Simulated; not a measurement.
**Structure search: one PbS candidate**

Computed with an electronic-structure code, DFT PBE, scalar-relativistic, plane waves, PAW. Cutoff 420 eV, Gaussian smearing, Γ-centred meshes. Cell and atoms relax first on a coarse mesh and then on a finer one. In between, the cell is made exact in the group found at 0.06 Å. In metals the finer mesh still leaves noise of several meV/atom or more. The steps can't lower the symmetry of their start. No spin polarisation.

Recipe of this trial structure of PbS: 6-connected net, two elements alternating (P6_3/mmc, No. 194). Its size is a rough estimate.

```cif
data_structure
_symmetry_space_group_name_H-M 'P6_3/mmc'
_symmetry_Int_Tables_number 194
_cell_length_a 3.6726
_cell_length_b 3.6726
_cell_length_c 6.3047
_cell_angle_alpha 90.000
_cell_angle_beta 90.000
_cell_angle_gamma 120.000
_cell_volume 73.65
loop_
_atom_site_label
_atom_site_type_symbol
_atom_site_symmetry_multiplicity
_atom_site_Wyckoff_symbol
_atom_site_fract_x
_atom_site_fract_y
_atom_site_fract_z
_atom_site_occupancy
Pb1 Pb 2 a 0.00000 0.00000 0.50000 1
S1 S 2 d 0.66667 0.33333 0.25000 1
```

Energies over the elements count from the elements' standard structures at the same level, with no fitted energy shifts.

Question: Where does the relaxation end?

Answer: The symmetry stays P6_3/mmc (No. 194). The end has the nickel arsenide type. The volume per atom grows by 49.5 %, from 18.4 to 27.5 Å³. The shortest distance goes from 2.64 Å (Pb–S) to 3.02 Å (Pb–S). The energy falls by about 0.99 eV/atom (the start's value is from the coarse mesh). Conventional cell: a = 4.155 Å, c = 7.361 Å. Pb is surrounded by 6 S at 3.02 Å; around S lie 6 Pb at 3.02 Å.

```
Pb S
1.0
     4.15508    0.00000    0.00000
    -2.07754    3.59840    0.00000
     0.00000    0.00000    7.36147
Pb S
2 2
Direct
  0.00000 0.00000 0.50000
  0.00000 0.00000 0.00000
  0.66667 0.33333 0.25000
  0.33333 0.66667 0.75000
```

Question: Give its energy and gap.

Answer: The formation energy is −0.49 eV/atom. The gap on the 12×12×6 mesh of the 4-atom cell is 0 eV (the bands meet within 0.015 eV).

Whether it is stable depends on the other phases of the system, which aren't compared here.

The last run used Gaussian smearing of 0.10 eV. Spin–orbit coupling, which can matter for Pb, is left out. The zero gap may come from the functional, which often closes small gaps. The reference form of S is held partly by dispersion forces, which this level lacks. Symmetry constrained the relaxation, so the result can be a saddle point.

Wall time of the runs with 4 atoms in the input, where recorded: PBE single point, 2.3 s; PBE cell relaxation (2 runs), 23 to 35 s each. They ran on one thread of Arm Neoverse V2. Launch command: `dft run input.yaml --threads 1 --pin off --max-ram 2560MiB --backend cpu --events-out ev --progress --plain --runs-dir out`. This isn't a like-for-like benchmark. The hosts were shared, so the times are rough. The program was a development build.
